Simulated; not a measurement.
All numbers below come from an electronic-structure code, DFT PBE, scalar-relativistic, plane waves, PAW. All cells share a 420 eV cutoff and Γ-centred k meshes spaced at most about 0.3 Å⁻¹ (about 0.25 or finer for metals, 2π included). No spin polarisation.

Formation energies are uncorrected and refer to the elements' standard structures at the same level.

These are static total energies at zero pressure. Larger cells and other orderings weren't all tried, so the list isn't exhaustive. Kohn–Sham gaps at this level usually fall short of measured ones. The reference form of Se is held partly by dispersion forces, which this level lacks.

A search for ZnSe4 gave 6 distinct relaxed structures. Coordination counts Se atoms around Zn (those within 1.25 times the shortest such distance or 1.15 times the sum of covalent radii). Cells relaxed within their symmetry can be saddle points.

Question: What is the best candidate for ZnSe4?

Answer: The one with space group C2 (No. 5), reached from: a cell proposed by chemical analogy. It has a = 6.764 Å, b = 4.848 Å, c = 8.299 Å, β = 107.1°, 26.0 Å³/atom, a gap of 0.77 eV on the mesh. Zn has 4 Se at 2.50–2.54 Å; Se on its first site has 1 Se at 2.30 Å and 1 Se at 2.49 Å; Se on its second site has 1 Se at 2.49 Å and 2 Zn at 2.50–2.54 Å. Its energy over the elements is −0.117 eV/atom. Whether it is stable depends on the other phases of the system, which aren't compared here. An observed structure of this formula, if there is one, may be missing.

```xyz
5
Lattice="3.3819 -2.4242 0.0000 3.3819 2.4242 0.0000 -2.4346 0.0000 7.9339" Properties=species:S:1:pos:R:3 pbc="T T T"
Zn    3.3819   -2.3602    0.0000
Se    3.0235    0.0607    4.7334
Se    1.3057    0.0607    3.2005
Se    4.7971    0.8479    1.3319
Se   -0.4679    0.8479    6.6019
```

Question: How much higher is the I4/m structure with 27.2 Å³/atom and coordination Zn 4 (reached from: YbAu4 type (I4/m))?

Answer: 136 meV/atom. It has no gap on its mesh. It holds Se–Se chains (shortest 2.52 Å).

Question: How much higher is the Cmmm structure with 28.0 Å³/atom and coordination Zn 4 (reached from: random cell)?

Answer: 172 meV/atom. It has no gap on its mesh. It holds Se–Se pairs (shortest 2.29 Å).
